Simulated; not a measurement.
Computed with DFT PBE, scalar-relativistic, plane waves, PAW. Cutoff 420 eV, Γ-centred meshes of about 0.25 Å⁻¹ or finer for metals and 0.3 Å⁻¹ for insulators (2π included), Gaussian smearing. Collinear spin where magnetic atoms keep a moment.

Relaxed structures of Mn2SbN3, with energies over the first row. Coordination counts N or Sb atoms around Mn (for each partner element, those within 1.25 times its shortest distance or 1.15 times the sum of covalent radii, where it is the nearest in units of that sum or under 1.3; a plus sign parts groups by distance over the sum of covalent radii).

| # | form | sites | V (Å³/atom) | coordination | ΔE (meV/atom) | moments |
| --- | --- | --- | --- | --- | --- | --- |
| 1 | Cmmm | Mn 4i; Sb 2b; N 2a, 4f | 11.4 | Mn 8 | 0 | ferromagnetic moments up to 1.9 μB |
| 2 | P4/mmm | Mn 2f; Sb 1b; N 2g, 1c | 14.9 | Mn 2+4 | 36 | ferromagnetic moments up to 2.3 μB |
| 3 | P6/mmm | Mn 2d; Sb 1a; N 3f | 11.3 | Mn 6+6 | 58 | ferromagnetic moments up to 2.9 μB |

A further structure, relaxed alike (no moments):

```cif
data_structure
_symmetry_space_group_name_H-M 'R-3m:H'
_symmetry_Int_Tables_number 166
_cell_length_a 5.6536
_cell_length_b 5.6536
_cell_length_c 9.2420
_cell_angle_alpha 90.000
_cell_angle_beta 90.000
_cell_angle_gamma 120.000
_cell_volume 255.82
loop_
_atom_site_label
_atom_site_type_symbol
_atom_site_symmetry_multiplicity
_atom_site_Wyckoff_symbol
_atom_site_fract_x
_atom_site_fract_y
_atom_site_fract_z
_atom_site_occupancy
Mn1 Mn 6 c 0.33333 0.66667 0.44579 1
Sb1 Sb 3 b 0.33333 0.66667 0.16667 1
N1 N 9 d 0.16667 0.33333 0.83333 1
```

Question: Where does it fall in the ranking, and at what energy?

Answer: It is the lowest, 74 meV/atom below row 1, with space group R-3m (No. 166) and 14.2 Å³/atom. Counting N or Sb atoms around Mn, this cell has Mn 3+1 and row 1 has Mn 8. Row 1 holds Sb–Sb chains (shortest 2.83 Å); in this cell the shortest Sb–Sb distance is 4.49 Å. Mn is surrounded by 3 N at 1.71 Å and 1 Sb at 2.58 Å; around Sb lie 2 Mn at 2.58 Å and 6 N at 2.83 Å; around N lie 2 Mn at 1.71 Å, 4 N at 2.83 Å and 2 Sb at 2.83 Å.

Even the lowest cell shown lies +0.28 eV/atom against the elements' standard structures at this level. For metals, differences of a few meV/atom aren't resolved. These runs have no spin–orbit coupling, which can matter for Sb. The magnetic state reached may not be the lowest. Trial moments fell under 0.15 μB along the way in R-3m; another start might hold them. With atoms moved at random, the further cell (by 30 meV/atom) fell into a lower structure. Row 1, row 2 and row 3 had no clear such test and can be saddle points. Some structure types and database cells were kept out of the candidates from the start, so a known form may be missing.

Wall time of the runs, where recorded: PBE cell relaxation (5 runs, 6 atoms), 31 s to 5.9 min each on one thread; PBE phonon run, 6.1 min on 3 threads. They ran on Arm Neoverse V1. Launch command of the longest: `dft run input.yaml --threads 3 --pin off --max-ram 7680MiB --backend cpu --events-out ev --progress --plain --runs-dir out`. Each time covers all that its run computed. The hosts were shared, and the program was a development build.
